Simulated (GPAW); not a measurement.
Here is a GPAW 26.7.0 calculation.

run.py

```python
from ase import Atoms
from ase.filters import FrechetCellFilter
from ase.io import write
from ase.optimize import BFGS
from ase.units import GPa
from gpaw import GPAW, PW

atoms = Atoms(['Mn', 'Br', 'Br'],
              cell=[[0.0, 3.34348178, 3.34348178],
                    [3.34348178, 0.0, 3.34348178],
                    [3.34348178, 3.34348178, 0.0]],
              scaled_positions=[[0.0, 0.0, 0.0],
                                [0.25, 0.25, 0.25],
                                [0.75, 0.75, 0.75]],
              pbc=True)
atoms.set_initial_magnetic_moments([4.0, 0.0, 0.0])

calc = GPAW(mode=PW(600),
            xc='PBE',
            kpts={'size': (5, 5, 5), 'gamma': True},
            occupations={'name': 'fermi-dirac', 'width': 0.05},
            nbands=27,
            convergence={'density': 1e-05, 'forces': 0.0001},
            maxiter=150,
            txt='gpaw.txt')
atoms.calc = calc
opt = BFGS(FrechetCellFilter(atoms, scalar_pressure=30 * GPa), trajectory='relax.traj', logfile='-')
done = opt.run(fmax=0.02, steps=60)
calc.write('gs.gpw')
write('result.traj', atoms)
print('Converged:', done)
print('Cell:', atoms.cell.cellpar().round(4))
print('Volume:', round(atoms.get_volume(), 4))
print(atoms.get_scaled_positions().round(5))
```

Potentials or basis: GPAW PAW data sets (gpaw-data 1.2.1), pw.

Launch:

```sh
$ OMP_NUM_THREADS=1 python run.py
```

Question: Predict the relaxed volume.

Answer: 18.67 Å³/atom.

Question: Estimate the band gap on the k mesh.

Answer: 0.12 eV, indirect (least direct gap 0.29 eV).

Question: Estimate the relaxed cell.

Answer: a = 4.294 Å, b = 4.294 Å, c = 4.294 Å, α = 60.00°, β = 60.00°, γ = 60.00°.

Step by step:
| step | energy change (eV) | largest force (eV/Å) | pressure (GPa) | volume (Å³) |
| --- | --- | --- | --- | --- |
| 1 | 0.0000 | 0.0000 | 2.15 | 74.75 |
| 2 | 0.1094 | 0.0000 | 5.84 | 70.27 |
| 3 | 1.2600 | 0.0000 | 26.22 | 57.53 |
| 4 | 1.5559 | 0.0000 | 30.36 | 55.86 |
| 5 | 1.5296 | 0.0000 | 30.01 | 56.00 |

Caveat: each step starts from the last one's moments, so a moment once lost doesn't come back; the real-space grid changes only in steps as the cell moves; the volume moved by over 15 % at a fixed basis, so the end points are rough; an odd mesh through Γ misses points on the zone boundary, where band edges often lie.

Run time: the PBE cell relaxation behind this (3 atoms in its input) took 2.2 min of wall time on one thread of Arm Neoverse V1. The host was shared with other jobs.
